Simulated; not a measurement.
The elements of this relaxed trial crystal are hidden behind letters.

```
lattice vectors (Å)
   1.8858    1.0888    9.9732
  -1.8858    1.0888    9.9732
   0.0000   -2.1775    9.9732
fractional positions
X 0.3632 0.3632 0.3632
X 0.1972 0.1972 0.1972
X 0.6368 0.6368 0.6368
X 0.8028 0.8028 0.8028
Z 0.9202 0.9202 0.9202
Z 0.0798 0.0798 0.0798
```

Computed with DFT PBE, scalar-relativistic, plane waves, PAW. Settings of the last relaxation (6-atom cell): 420 eV, 10×10×4 k points, Gaussian smearing of 0.10 eV, no spin polarisation.

| Quantity | Value |
| --- | --- |
| Space group | R-3m (No. 166) |
| Conventional cell | a = 3.772 Å, c = 29.919 Å |
| Volume per atom | 20.48 Å³ |
| Density | 5.95 g/cm³ |
| Energy over the elements | +0.18 eV/atom |
| Gap on the 10×10×4 mesh of the 6-atom cell | 0 eV (a metal) |

Energies are uncorrected and count from the elements' standard states at the same level.

Task: X is a p-block element of period 4 and Z is a p-block element of period 4. Which elements are they?

Result: X = Ge, Z = As, so the formula is Ge2As. Density times volume gives a mean mass of 5.95 × 20.48/1.6605 = 73.4 u per atom, and this set has 73.4 u. Around Ge on its first site lie 3 As at 2.64 Å and 3 Ge at 2.82 Å; Ge on its second site has 3 As at 2.75 Å and 3 Ge at 2.84 Å; around As lie 6 Ge at 2.64–2.75 Å. Other sets within the hints have nearly the same mass, so mass alone doesn't settle it; this one was computed.

The end has C2/m (No. 12) at a tolerance of 0.01 Å; the cell shown is made exact in the group found at 0.05 Å. A structure relaxed within its symmetry needn't be a true minimum. Another cell of the same search, in R-3m, lies 173 meV/atom lower, so this cell isn't the stable form at this level.

Cost: 3 of the runs behind this (PBE cell relaxation; inputs of 6 atoms) took 4.9 to 20 min of wall time each, on one thread of Intel Xeon at 2.5 GHz (Skylake/Cascade Lake). Launch command: `dft run input.yaml --threads 1 --pin off --max-ram 2560MiB --backend cpu --events-out ev --progress --plain --runs-dir out`. The hosts were shared with other jobs. The program was a development build.
